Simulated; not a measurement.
## Electric field gradients in Ti5Ge3 under strain

The cell is a structure deposited in the COD, relaxed with PBE at fixed cell and then changed (z stretched by 2 %, ions relaxed).

```xyz
16
Lattice="7.5370 0.0000 0.0000 -3.7685 6.5272 0.0000 0.0000 0.0000 5.3275" Properties=species:S:1:pos:R:3 pbc="T T T"
Ti    0.0000    4.3515    0.0000
Ti    3.7685    2.1757    2.6637
Ti    3.7685    2.1757    0.0000
Ti    0.0000    4.3515    2.6637
Ti    1.8927    0.0000    1.3319
Ti    0.9464    1.6391    3.9956
Ti   -0.9464    1.6391    1.3319
Ti    5.6443    0.0000    3.9956
Ti    2.8221    4.8881    1.3319
Ti   -2.8221    4.8881    3.9956
Ge    4.5990    0.0000    1.3319
Ge    2.2995    3.9829    3.9956
Ge   -2.2995    3.9829    1.3319
Ge    2.9380    0.0000    3.9956
Ge    1.4690    2.5444    1.3319
Ge   -1.4690    2.5444    3.9956
```

Atoms are numbered from 1 in the order listed; like atoms form one site, named after its first atom.

The numbers come from a DFT calculation (PBE, plane waves and PAW, scalar-relativistic, 420 eV cutoff, Γ-centred 6×6×7 k-points, Fermi–Dirac smearing 0.05 eV).

C_Q = eQV_zz/h, which is 24.18 MHz for Q = 1 b and V_zz = 10²¹ V/m²; η = (V_xx − V_yy)/V_zz. Directions are in the Cartesian axes of the cell vectors above, for the atom listed; none is given where the gradient is under 0.02 or η is above 0.95.

```csv
site,first atom,first shell,V_zz (10²¹ V/m²),η,"direction of V_zz (x, y, z)"
Ti1,1,"8 Ti at 2.66–3.17 Å, 6 Ge at 2.68 Å",-1.92,0.00,0.00 0.00 1.00
Ti5,5,"5 Ge at 2.58–2.86 Å, 10 Ti at 3.17–3.28 Å",-4.30,0.14,0.00 1.00 0.00
Ge,11,"9 Ti at 2.58–2.86 Å, 2 Ge at 3.14 Å",8.51,0.51,0.00 0.00 1.00
```

An axis of threefold or higher order runs through Ti1, so V_zz lies along it and η is zero.

The run finds no gap above 0.1 eV (a metal, or nearly one), so the gradients can move by 10 % or more with the k-mesh.

The relaxation (5 steps) took 52 s of wall time (3.2 min of CPU time) and 1.6 GiB at its peak, on 4 threads of Intel Xeon Platinum 8375C CPU @ 2.90GHz (Ice Lake) (x86_64; 16 cores open to the job, memory cap 8.0 GiB, no GPU), a shared host with a load of 0.6 a core.
